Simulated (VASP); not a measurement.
# CaO in VASP: relaxation of the atoms with LDA

Aim: the relaxation of the atoms of CaO with LDA.

Everything below comes from runs of VASP 6.6.1. Logs are shortened: lines on timing, memory, paths and dates and some standing lists are left out, and cuts for length are marked.

### Step 1. The structure

The cell holds a slab with vacuum, 12 atoms: a = 3.336 Å, b = 3.336 Å, c = 25.794 Å, α = 90.00°, β = 90.00°, γ = 90.00°.

The cell was built by a generator and needn't be a form met in nature.

### Step 2. Relaxation of the atoms, LDA

Contents of INCAR:

```
SYSTEM = CaO
ALGO = Normal
DIPOL = 0.5 0.5 0.500
EDIFF = 1E-7
EDIFFG = -0.01
ENCUT = 520
GGA = CA
IBRION = 2
IDIPOL = 3
ISIF = 2
ISMEAR = 0
KPAR = 4
LASPH = .TRUE.
LCHARG = .FALSE.
LDIPOL = .TRUE.
LREAL = .FALSE.
LWAVE = .FALSE.
NELM = 120
NSW = 90
PREC = Accurate
SIGMA = 0.03
```

Contents of KPOINTS:

```
k-points
0
G
  8 8 1
  0 0 0
```

Contents of POSCAR:

```
CaO
1.0
    3.3359035100      0.0000000000      0.0000000000
    0.0000000000      3.3359035100      0.0000000000
    0.0000000000      0.0000000000     25.7942000000
Ca O
6 6
Direct
    0.0000000000      0.0000000000      0.2713788400
    0.5000000000      0.5000000000      0.3628273000
    0.0000000000      0.0000000000      0.4542757700
    0.5000000000      0.5000000000      0.5457242300
    0.0000000000      0.0000000000      0.6371727000
    0.5000000000      0.5000000000      0.7286211600
    0.5000000000      0.5000000000      0.2713788400
    0.0000000000      0.0000000000      0.3628273000
    0.5000000000      0.5000000000      0.4542757700
    0.0000000000      0.0000000000      0.5457242300
    0.5000000000      0.5000000000      0.6371727000
    0.0000000000      0.0000000000      0.7286211600
```

Potentials or basis: VASP PAW LDA potentials, release 64 (Ca_sv, O).

Launch:

```bash
$ cat potpaw_LDA.64/Ca_sv/POTCAR potpaw_LDA.64/O/POTCAR > POTCAR
$ mpirun -np 4 vasp_std > vasp.out
```

OUTCAR:

```text
SYSTEM = CaO
   EDIFF = 1E-7
   EDIFFG = -0.01
   ENCUT = 520
   GGA = CA
   IBRION = 2
   ISIF = 2
   ISMEAR = 0
   LASPH = .TRUE.
   LREAL = .FALSE.
   NELM = 120
   NSW = 90
   PREC = Accurate

 ion  position               nearest neighbor table
   1  0.000  0.000  0.271-   8 2.36   7 2.36   7 2.36   7 2.36   7 2.36
   2  0.500  0.500  0.363-   7 2.36   8 2.36   8 2.36   8 2.36   8 2.36   9 2.36
   3  0.000  0.000  0.454-  10 2.36   9 2.36   9 2.36   9 2.36   9 2.36   8 2.36
   4  0.500  0.500  0.546-   9 2.36  10 2.36  10 2.36  10 2.36  10 2.36  11 2.36
   5  0.000  0.000  0.637-  12 2.36  11 2.36  11 2.36  11 2.36  11 2.36  10 2.36
   6  0.500  0.500  0.729-  11 2.36  12 2.36  12 2.36  12 2.36  12 2.36
   7  0.500  0.500  0.271-   2 2.36   1 2.36   1 2.36   1 2.36   1 2.36
   8  0.000  0.000  0.363-   1 2.36   2 2.36   2 2.36   2 2.36   2 2.36   3 2.36
   9  0.500  0.500  0.454-   4 2.36   3 2.36   3 2.36   3 2.36   3 2.36   2 2.36
  10  0.000  0.000  0.546-   3 2.36   4 2.36   4 2.36   4 2.36   4 2.36   5 2.36
  11  0.500  0.500  0.637-   6 2.36   5 2.36   5 2.36   5 2.36   5 2.36   4 2.36
  12  0.000  0.000  0.729-   5 2.36   6 2.36   6 2.36   6 2.36   6 2.36

  LATTYP: Found a simple tetragonal cell.
 ALAT       =     3.3359035100
 C/A-ratio  =     7.7322979884

  Lattice vectors:

 A1 = (   3.3359035100,   0.0000000000,   0.0000000000)
 A2 = (   0.0000000000,   3.3359035100,   0.0000000000)
 A3 = (   0.0000000000,   0.0000000000,  25.7942000000)

Analysis of symmetry for initial positions (statically):
=====================================================================
 Subroutine PRICEL returns:
 Original cell was already a primitive cell.

 Routine SETGRP: Setting up the symmetry group for a
 simple tetragonal supercell.

 Subroutine GETGRP returns: Found 16 space group operations
 (whereof  8 operations were pure point group operations)
 out of a pool of 16 trial point group operations.

The static configuration has the point symmetry C_4v.
 The point group associated with its full space group is D_4h.

Analysis of symmetry for dynamics (positions and initial velocities):
=====================================================================
 Subroutine PRICEL returns:
 Original cell was already a primitive cell.

 Routine SETGRP: Setting up the symmetry group for a
 simple tetragonal supercell.

 Subroutine GETGRP returns: Found 16 space group operations
 (whereof  8 operations were pure point group operations)
 out of a pool of 16 trial point group operations.

The dynamic configuration has the point symmetry C_4v.
 The point group associated with its full space group is D_4h.

 Subroutine INISYM returns: Found 16 space group operations
 (whereof  8 operations are pure point group operations),
 and found     1 'primitive' translations

----------------------------------------------------------------------------------------

                                     Primitive cell

  volume of cell :     287.0444

  direct lattice vectors                    reciprocal lattice vectors
     3.335903510  0.000000000  0.000000000     0.299768862  0.000000000  0.000000000
     0.000000000  3.335903510  0.000000000     0.000000000  0.299768862  0.000000000
     0.000000000  0.000000000 25.794200000     0.000000000  0.000000000  0.038768405

  length of vectors
     3.335903510  3.335903510 25.794200000     0.299768862  0.299768862  0.038768405

  position of ions in fractional coordinates (direct lattice)
     0.000000000  0.000000000  0.271378840
     0.500000000  0.500000000  0.362827300
     0.000000000  0.000000000  0.454275770
     0.500000000  0.500000000  0.545724230
     0.000000000  0.000000000  0.637172700
     0.500000000  0.500000000  0.728621160
     0.500000000  0.500000000  0.271378840
     0.000000000  0.000000000  0.362827300
     0.500000000  0.500000000  0.454275770
     0.000000000  0.000000000  0.545724230
[... 63 lines left out ...]
   total plane-waves  NPLWV = 150528
   dimension x,y,z NGX =    28 NGY =   28 NGZ =  192
   dimension x,y,z NGXF=    56 NGYF=   56 NGZF=  384
   ions per type =               6   6
   NGX,Y,Z   is equivalent  to a cutoff of  13.95, 13.95, 12.37 a.u.
   NGXF,Y,Z  is equivalent  to a cutoff of  27.91, 27.91, 24.75 a.u.
 SYSTEM =  CaO
   PREC   = accura    normal or accurate (medium, high low for compatibility)
   ISTART =      0    job   : 0-new  1-cont  2-samecut
   ICHARG =      2    charge: 1-file 2-atom 10-const
   ISPIN  =      1    spin polarized calculation?
   LNONCOLLINEAR =      F non collinear calculations
   LSORBIT =      F    spin-orbit coupling
   LASPH  =      T    aspherical Exc in radial PAW
   ENCUT  =  520.0 eV  38.22 Ry    6.18 a.u.   6.20  6.20 47.96*2*pi/ulx,y,z
   NELM   =    120;   NELMIN=  2; NELMDL= -5     # of ELM steps
   EDIFF  = 0.1E-06   stopping-criterion for ELM
   LREAL  =      F    real-space projection
   EDIFFG = -.1E-01   stopping-criterion for IOM
   NSW    =     90    number of steps for IOM
   IBRION =      2    ionic relax: 0-MD 1-quasi-New 2-CG
   NFREE  =      1    steps in history (QN), initial steepest desc. (CG)
   ISIF   =      2    stress and relaxation
   ISYM   =      2    0-nonsym 1-usesym 2-fastsym
   POTIM  = 0.5000    time-step for ionic-motion
   TEBEG  =    0.0;   TEEND  =   0.0 temperature during run
   PSTRESS=    0.0 pullay stress
   NELECT =      96.0000    total number of electrons
   NUPDOWN=      -1.0000    fix difference up-down
   EMIN   =  10.00;   EMAX   =-10.00  energy-range for DOS
   EFERMI =   0.00;   METHOD = LEGACY
   ISMEAR =     0;   SIGMA  =   0.03  broadening in eV -4-tet -1-fermi 0-gaus
   EFERMI_NEDOS =   21; number of points for ismear=-14 and -15
   IALGO  =     38    algorithm
   IMIX   =      4    mixing-type and parameters
     AMIX     =   0.40;   BMIX     =  1.00
     AMIX_MAG =   1.60;   BMIX_MAG =  1.00
  volume/ion in A,a.u.               =      23.92       161.42
  Fermi-wavevector in a.u.,A,eV,Ry     =   1.136359  2.147407 17.569364  1.291312
  Thomas-Fermi vector in A             =   2.273064
   LORBIT       =      0    0 simple, 1 ext, 2 COOP (PROOUT), +10 PAW based schemes
   GGA     = CA    functional components
   LHFCALC =     F    Hartree Fock is set to
   AEXX    =    0.0000 exact exchange contribution
   IVDW    =     0    specifies the selected vdW correction
   LEPSILON=     F    determine dielectric tensor
   LRPA    =     F    only Hartree local field effects (RPA)
 conjugate gradient relaxation of ions
 non-spin polarized calculation
 Gauss-broadening in eV      SIGMA  =   0.03
  energy-cutoff  :      520.00
  volume of cell :      287.04
 maximum number of plane-waves:      7748
 NGX is ok and might be reduce to    28
   NGX = 13   NGY = 13   NGZ = 95

--------------------------------------- Ionic step        1  -------------------------------------------

 number of electron      96.0000016 magnetization

 Free energy of the ion-electron system (eV)
  ---------------------------------------------------
  ext. energy  EPLUGINS =         0.00000000
  ---------------------------------------------------
  free energy    TOTEN  =       -84.13438525 eV

  energy without entropy =      -84.13438525  energy(sigma->0) =      -84.13438525

------------------------ aborting loop because EDIFF is reached ----------------------------------------

  FORCE on cell =-STRESS in cart. coord.  units (eV):
  Direction    XX          YY          ZZ          XY          YZ          ZX
  --------------------------------------------------------------------------------------
  -------------------------------------------------------------------------------------
  Total       -3.0982253     -3.0982253     -1.2703901      0.0000000      0.0000000     -0.0000000
  in kB      -17.2931680    -17.2931680     -7.0908557      0.0000000      0.0000000     -0.0000000
  external PRESSURE =     -13.8923973 kB  Pullay stress =       0.0000000 kB
[... 119 lines left out ...]
  FREE ENERGIE OF THE ION-ELECTRON SYSTEM (eV)
  ---------------------------------------------------
  free  energy   TOTEN  =       -84.1489202695 eV

  energy  without entropy=      -84.1489202695  energy(sigma->0) =      -84.14892027

[... ionic steps 4 to 13 ...]

--------------------------------------- Ionic step       14  -------------------------------------------

 number of electron      96.0000011 magnetization

 dipolmoment           0.000000      0.000000      0.000000 electrons x Angstroem

------------------------ aborting loop because EDIFF is reached ----------------------------------------

  FORCE on cell =-STRESS in cart. coord.  units (eV):
  Direction    XX          YY          ZZ          XY          YZ          ZX
  --------------------------------------------------------------------------------------
  -------------------------------------------------------------------------------------
  Total       -2.8161496     -2.8161496     -0.2321066      0.0000000      0.0000000     -0.0000000
  in kB      -15.7187239    -15.7187239     -1.2955348      0.0000000      0.0000000     -0.0000000
  external PRESSURE =     -10.9109942 kB  Pullay stress =       0.0000000 kB
[... 79 lines left out ...]
--------------------------------------- Ionic step       16  -------------------------------------------

 number of electron      96.0000011 magnetization

 dipolmoment           0.000000      0.000000     -0.000000 electrons x Angstroem

 Free energy of the ion-electron system (eV)
  ---------------------------------------------------
  ext. energy  EPLUGINS =         0.00000000
  ---------------------------------------------------
  free energy    TOTEN  =       -84.15210535 eV

  energy without entropy =      -84.15210535  energy(sigma->0) =      -84.15210535

 E-fermi :  -0.4048     XC(G=0):  -6.7492

 val. band max:       -0.6166556238   @ k =   0.0000   0.0000   0.0000
 cond. band min:       2.5163710908   @ k =   0.0000   0.0000   0.0000
 fundamental gap:      3.1330267146
 Fermi energy:        -0.4047658757

 k-point     1 :       0.0000    0.0000    0.0000
  band No.  band energies     occupation
      1     -37.8987      2.00000
      2     -37.8987      2.00000
      3     -37.5961      2.00000
      4     -37.5119      2.00000
      5     -37.3839      2.00000
      6     -37.3765      2.00000
[... 889 lines left out ...]
     56       5.8474      0.00000
     57       6.8301      0.00000

------------------------ aborting loop because EDIFF is reached ----------------------------------------

 vacuum level on the upper side and lower side of the slab       (xc-potential included)        -0.007        -0.007

  FORCE on cell =-STRESS in cart. coord.  units (eV):
  Direction    XX          YY          ZZ          XY          YZ          ZX
  --------------------------------------------------------------------------------------
  -------------------------------------------------------------------------------------
  Total       -2.8042236     -2.8042236     -0.1906781      0.0000000      0.0000000      0.0000000
  in kB      -15.6521570    -15.6521570     -1.0642958      0.0000000      0.0000000      0.0000000
  external PRESSURE =     -10.7895366 kB  Pullay stress =       0.0000000 kB
[... 27 lines left out ...]
  FREE ENERGIE OF THE ION-ELECTRON SYSTEM (eV)
  ---------------------------------------------------
  free  energy   TOTEN  =       -84.1521053530 eV

  energy  without entropy=      -84.1521053530  energy(sigma->0) =      -84.15210535

 reached required accuracy - stopping structural energy minimisation

 vacuum level on the upper side and lower side of the slab         3.758         3.758
```

Run time: 13 min. Hardware: 4 MPI ranks of Intel Xeon Platinum 8559C (Emerald Rapids), shared host; peak memory 0.45 GiB.

What came out:

* Free energy: -84.1521 eV
* Energy gained by relaxing: 1.5 meV/atom
* Ionic steps: 16
* Largest force after relaxing: 0.006 eV/Å
* Band gap on the k mesh: 3.13 eV, direct

Forces in eV/Å, atoms in the order of the input:
```
Ca   0.000  0.000  0.006
Ca   0.000  0.000 -0.005
Ca   0.000  0.000  0.002
Ca   0.000  0.000 -0.002
Ca   0.000  0.000  0.005
Ca   0.000  0.000 -0.006
O    0.000  0.000 -0.002
O    0.000  0.000  0.001
O    0.000  0.000  0.000
O    0.000  0.000  0.000
O    0.000  0.000 -0.001
O    0.000  0.000  0.002
```

Step by step:
```
step  energy change (eV)  largest force (eV/Å)  pressure (GPa)
   1              0.0000                0.2845           -1.39
   2             -0.0097                0.1552           -1.35
   3             -0.0145                0.1351           -1.29
   4             -0.0168                0.0406           -1.22
   5             -0.0168                0.0397           -1.22
   6             -0.0171                0.0165           -1.20
   7             -0.0171                0.0187           -1.19
   8             -0.0173                0.0157           -1.18
   9             -0.0173                0.0209           -1.17
  10             -0.0175                0.0173           -1.15
  11             -0.0175                0.0342           -1.12
  12             -0.0175                0.0242           -1.13
  13             -0.0176                0.0217           -1.12
  14             -0.0177                0.0138           -1.09
  15             -0.0177                0.0120           -1.08
  16             -0.0177                0.0056           -1.08
```

Final structure:
```
Ca O
1.0
     3.33590    0.00000    0.00000
     0.00000    3.33590    0.00000
     0.00000    0.00000   25.79420
Ca O
6 6
Direct
  0.00000 0.00000 0.27222
  0.50000 0.50000 0.36267
  0.00000 0.00000 0.45418
  0.50000 0.50000 0.54582
  0.00000 0.00000 0.63733
  0.50000 0.50000 0.72778
  0.50000 0.50000 0.27328
  0.00000 0.00000 0.36216
  0.50000 0.50000 0.45440
  0.00000 0.00000 0.54560
  0.50000 0.50000 0.63784
  0.00000 0.00000 0.72672
```

As with any semilocal functional, this LDA gap is likely too small.
